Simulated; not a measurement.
## Computed properties of In4Bi3N (ordering on zincblende)

All numbers come from a PAW code. Note: simulated data, non-magnetic, for a generated structure that need not be the stable one.

The cell is In4Bi3N, ordered on the zincblende lattice (I-42m) with 8 atoms a cell; cell and atoms were relaxed with r2SCAN. It is tetragonal, I-42m (No. 121); conventional cell a = 6.354 Å, c = 12.282 Å, 30.99 Å³ an atom. N has 4 In at 2.21 Å; In has 1 N at 2.21 Å and 3 Bi at 2.90–3.01 Å; Bi has 4 In at 2.90 Å; Bi has 4 In at 3.01 Å.

```cif
data_structure
_symmetry_space_group_name_H-M 'I-42m'
_symmetry_Int_Tables_number 121
_cell_length_a 6.3537
_cell_length_b 6.3537
_cell_length_c 12.2823
_cell_angle_alpha 90.000
_cell_angle_beta 90.000
_cell_angle_gamma 90.000
_cell_volume 495.83
loop_
_atom_site_label
_atom_site_type_symbol
_atom_site_symmetry_multiplicity
_atom_site_Wyckoff_symbol
_atom_site_fract_x
_atom_site_fract_y
_atom_site_fract_z
_atom_site_occupancy
N1 N 2 a 0.00000 0.00000 0.00000 1
In1 In 8 i 0.30169 0.30169 0.39397 1
Bi1 Bi 4 d 0.50000 0.00000 0.25000 1
Bi2 Bi 2 b 0.50000 0.50000 0.00000 1
```

Relaxed lattice by functional, symmetry kept:
```
functional  k mesh  a (Å)   c (Å)  volume (Å³/atom)
       PBE   6×6×6  6.437  12.419             32.16
    r2SCAN   6×6×6  6.354  12.282             30.99
```

Band edges at fixed r2SCAN geometry:
```json
{"level": "PBE", "k mesh": "6×6×6", "gap (eV)": "none (overlap 0.21)", "kind": "–", "edges": "–", "least direct gap (eV)": "–"}
{"level": "PBE+SOC", "k mesh": "6×6×6", "gap (eV)": "none (overlap 0.24)", "kind": "–", "edges": "–", "least direct gap (eV)": "–"}
{"level": "r2SCAN", "k mesh": "6×6×6", "gap (eV)": "none (overlap 0.18)", "kind": "–", "edges": "–", "least direct gap (eV)": "–"}
{"level": "HSE06", "k mesh": "4×4×4", "gap (eV)": "none (overlap 0.01)", "kind": "–", "edges": "–", "least direct gap (eV)": "–"}
```
All runs use a smearing of 0.02 eV.
Wave cutoffs: 420 eV, 500 eV (r2SCAN).
Points off the special ones are mesh points or PBE's searched band edges, reused at the other levels.

With HSE06 the bands overlap by 0.01 eV (counted from 1, band 51 peaks at S₀–Γ (0.80 of the way from S₀) and band 52 bottoms out at X): no gap. (A hybrid can keep a metallic filling that it started from; no other start was tried.) With PBE+SOC the bands overlap by 0.24 eV (counted from 1, band 102 peaks at S₀–Γ (0.80 of the way from S₀) and band 103 bottoms out at Γ–X (0.90 of the way from Γ)): no gap.

No level opens a gap.

Only the levels marked +SOC include spin-orbit coupling.

Timing: 6 timed runs behind this (inputs of 8 atoms) took 9.5 s to 2.4 min of wall time each (median 81 s), on 2 threads of AMD EPYC 7R13 (Zen 3), plus one NVIDIA H100 GPU for 2 of the runs. For example: r2SCAN single point, 37 s on 2 threads; PBE band structure, 38 s on 2 threads; HSE06 single point, 2.1 min on one NVIDIA H100 GPU, with 2 threads; PBE relaxation, 2.1 min on 2 threads; r2SCAN relaxation, 2.4 min on 2 threads. Launch command of the longest: `dft run input.yaml --threads 2 --pin off --max-ram 20275MiB --backend cpu --events-out ev --progress --plain --runs-dir out`. This isn't a like-for-like benchmark. The hosts were shared with other jobs. The program was a development build.
